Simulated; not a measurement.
LuAs (WC-type structure)

Computed with an electronic-structure code (plane waves, PAW, 500 eV cutoff): r²SCAN, scalar-relativistic, no spin polarisation, Γ-centred 10×10×10 mesh, 0.05 eV Gaussian smearing. The datasets are the program's generated set soft_2.

```yaml
crystal:
  lattice:
    - [3.91324, 0.00000, 0.00000]
    - [-1.95662, 3.38897, 0.00000]
    - [0.00000, 0.00000, 3.57906]
  atoms:
    - { symbol: Lu, position: [0.00000, 0.00000, 0.00000] }
    - { symbol: As, position: [0.66667, 0.33333, 0.50000] }
```

This is a trial structure: such lanthanide and actinide compounds mostly take the rock-salt structure.

The cell above was scaled in volume, and shape and atoms were relaxed at each volume within its symmetry. Energies are counted from the cell above.

The cell is relaxed to zero pressure at this level.

```tsv
V (Å³/atom)	ΔE (meV/atom)	P (GPa)
22.78	10.0	3.5
23.26	2.4	1.7
23.73	0.0	0.0
24.21	2.4	-1.6
24.68	9.1	-2.9
25.39	26.4	-4.8
```

(1) What do the points give for the equilibrium volume, the bulk modulus and its pressure derivative (third-order Birch–Murnaghan)?

Answer:

(1) V0 = 23.72 Å³/atom, B0 = 80 GPa, B0′ = 3.9.

B0·V0 = 80.3 GPa × 23.72 Å³ = 11.90 eV/atom sets the scale: near the minimum ΔE ≈ ½ B0 V0 x², with x = V/V0 − 1, and a pressure of 0.8 GPa squeezes the volume by about 1 %. At the ends of the curve: x = −4.0 % predicts 9.4 meV/atom and the run gives 10.0; x = +7.0 % predicts 29.4 meV/atom and the run gives 26.4. The lopsidedness is anharmonic: atoms resist being pushed together more than being pulled apart.

Scalar-relativistic only: spin–orbit splittings of the heavy atoms' levels are missing. The run is a metal.

Wall time of the runs with 2 atoms in the input, where recorded: r2SCAN fixed-volume relaxation (5 runs), 48 to 64 s each; r2SCAN single point, 56 s. They ran on 2 threads of Arm Neoverse V2. Launch command: `dft run input.yaml --threads 2 --pin off --max-ram 2662MiB --backend cpu --events-out ev --progress --plain --runs-dir out`. Each time covers all that its run computed. The hosts were shared, and the program was a development build.
